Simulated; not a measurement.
A crystal relaxed with r2SCAN in a PAW code has space group I-4m2 (No. 119) and a = 3.889 Å, c = 10.081 Å.

```json
{"atom": "Ti", "site": "2a", "x": "0.0000", "y": "0.0000", "z": "0.0000"}
{"atom": "Hf", "site": "2c", "x": "0.0000", "y": "0.5000", "z": "0.2500"}
{"atom": "Xx", "site": "4f", "x": "0.0000", "y": "0.5000", "z": "0.4631"}
{"atom": "Xx", "site": "4e", "x": "0.0000", "y": "0.0000", "z": "0.1954"}
```

With r2SCAN the valence top lies at X and the conduction bottom at Γ, 2.63 eV higher; the smallest vertical gap, at M, is 2.92 eV. The HSE06 gap is indirect, 3.77 eV (X to Γ), below the direct gap of 4.06 eV at M. The PBE gap is indirect, 2.27 eV (X to Γ), below the direct gap of 2.54 eV at M. Meshes: r2SCAN 10×10×10, HSE06 6×6×6, PBE 10×10×10.

Problem. Which element is Xx?
A. S
B. Se
C. O
D. Te

Solution. C. Xx is O: a 6-atom cell of HfTiO₄ built on the anatase structure (relaxed group I-4m2). Around Ti lie 6 O at 1.97–1.98 Å; around Hf lie 6 O at 2.02–2.15 Å; around O lie 2 Ti at 1.98 Å and 1 Hf at 2.15 Å; around O lie 1 Ti at 1.97 Å and 2 Hf at 2.02 Å.

(Calculated; spin-unpolarised; the phase may be known or hypothetical.)

No spin-orbit coupling is included; it can move band edges with weight on the heavy atoms by tenths of an eV.

Time and hardware: 6 timed runs behind this (inputs of 6 atoms) took 14 s to 3.2 min of wall time each (median 45 s), on 4 threads of Arm Neoverse V2. Among them: PBE band structure, 14 s; r2SCAN single point, 20 s; PBE relaxation, 40 s; r2SCAN relaxation, 50 s; HSE06 single point, 3.2 min. The times give a sense of scale, and aren't a controlled comparison. The hosts were shared, and the program was a development build.
